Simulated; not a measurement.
Is this AlBAs2 structure a true minimum?

The cell was found from a structure generator's guess, not taken from experiment.

The calculation used an electronic-structure code, DFT PBE, scalar-relativistic, plane waves, PAW. Plane waves to 420 eV, a k mesh through Γ of 12×12×6 on the computed 4-atom cell and Gaussian smearing (0.01 eV); no spin polarisation.

The cell below (4 atoms, space group P3m1 (No. 156)) is relaxed within its symmetry.

```
CELL_PARAMETERS angstrom
3.69727 0.00000 0.00000
-1.84863 3.20193 0.00000
0.00000 0.00000 6.28086
ATOMIC_POSITIONS crystal
Al 0.33333 0.66667 0.00415
B 0.66667 0.33333 0.50666
As 0.33333 0.66667 0.40075
As 0.66667 0.33333 0.84044
```

For the test a repeat of it with 8 atoms (edges 3.70, 6.28, 6.40 Å) was strained at random (σ = 1.5 % a component), the atoms were moved at random (σ = 0.10 Å), and all was relaxed again on a coarse 6×4×4 mesh (in the run’s order of axes) with 0.20 eV smearing, with no symmetry imposed.

Problem. Is the structure stable against such a distortion?

Solution. It returns, within 1 meV/atom of the unmoved cell on that mesh and with the same symmetry when read at 0.1 Å (Cm at 0.01 Å, so small strains and shifts remain). No instability shows in this cell; modes of other wave vectors, which need another repeat, aren't tested. Another cell of AlBAs2 relaxed alike, in P-4m2, lies 35 meV/atom lower, so this cell isn't the stable form at this level.

Wall time of the runs, where recorded: PBE single point (8 atoms), 20 s; PBE cell relaxation (3 runs, 4 to 8 atoms), 26 s to 2.6 min each. They ran on one thread of Intel Xeon Platinum 8259CL (Skylake/Cascade Lake). Launch command: `dft run input.yaml --threads 1 --pin off --max-ram 2560MiB --backend cpu --events-out ev --progress --plain --runs-dir out`. This isn't a like-for-like benchmark. The hosts were shared, and the program was a development build.
